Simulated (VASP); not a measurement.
# AlP: relaxation of cell and atoms with RPBE

AlP:

```
CELL_PARAMETERS angstrom
3.55923 0.00000 0.00000
0.00000 3.55923 0.00000
0.00000 0.00000 3.55923
ATOMIC_POSITIONS crystal
Al 0.50000 0.50000 0.50000
P 0.00000 0.00000 0.00000
```

The cell was built by a generator and needn't be a form met in nature.

```yaml
Program: VASP 6.6.1
Task: relaxation of cell and atoms
Functional: RPBE
Potentials_or_basis: VASP PAW PBE potentials, release 64 (Al, P)
Cutoff: 600 eV
k_mesh: 8 × 8 × 8
Occupations: fermi-dirac, width 0.05 eV
Spin: no spin polarisation
Further_INCAR_settings: ALGO = Fast; EDIFF = 1e-06; IBRION = 2; EDIFFG = -0.01; NSW = 40; ISIF = 3
```

* Relaxed volume: 15.37 Å³/atom
* Relaxed cell: a = 3.133 Å, b = 3.133 Å, c = 3.133 Å, α = 90.00°, β = 90.00°, γ = 90.00°
* Space group after relaxing (to 0.05 Å): Pm-3m (No. 221)
* Energy gained by relaxing: 459.8 meV/atom
* Ionic steps: 5
* Pressure after relaxing: -0.1 GPa
* Band gap on the k mesh: none (metal or under the smearing width)

Step by step:
| step | energy change (eV) | largest force (eV/Å) | pressure (GPa) | volume (Å³) |
| --- | --- | --- | --- | --- |
| 1 | 0.0000 | 0.0000 | -14.07 | 45.09 |
| 2 | -0.8635 | 0.0000 | -6.33 | 33.37 |
| 3 | -0.9194 | 0.0000 | -0.48 | 30.88 |
| 4 | -0.9196 | 0.0000 | 0.26 | 30.63 |
| 5 | -0.9196 | 0.0000 | -0.09 | 30.74 |

Final structure:
```
Al P
1.0
     3.13269    0.00000    0.00000
     0.00000    3.13269    0.00000
     0.00000    0.00000    3.13269
Al P
1 1
Cartesian
  1.5663 1.5663 1.5663
  0.0000 3.1327 0.0000
```

Levels at points of the mesh, in eV from the Fermi level:
```
           k point  band 1  band 2  band 3  band 4  band 5  band 6  band 7  band 8
(0.00, 0.00, 0.00)  -14.09   -0.81   -0.81   -0.81    0.96    2.88    2.88   11.76
(0.50, 0.00, 0.00)  -11.73   -8.71    0.85    0.85    4.02    5.17    5.17    5.85
(0.50, 0.50, 0.00)   -9.66   -6.09   -6.09   -3.72    2.29    8.15    8.18    8.18
(0.50, 0.50, 0.50)   -7.75   -3.80   -3.80   -3.80   -0.96   -0.96   -0.96    1.13
```

Run time: 16 s on 1 thread of Intel(R) Xeon(R) 6975P-C (Granite Rapids) (shared host), peak memory 0.16 GiB.

Caveat: the volume moved by over 15 % at a fixed basis, so the end points are rough; the PAW data sets were made with another functional, which shifts forces and pressure a little.
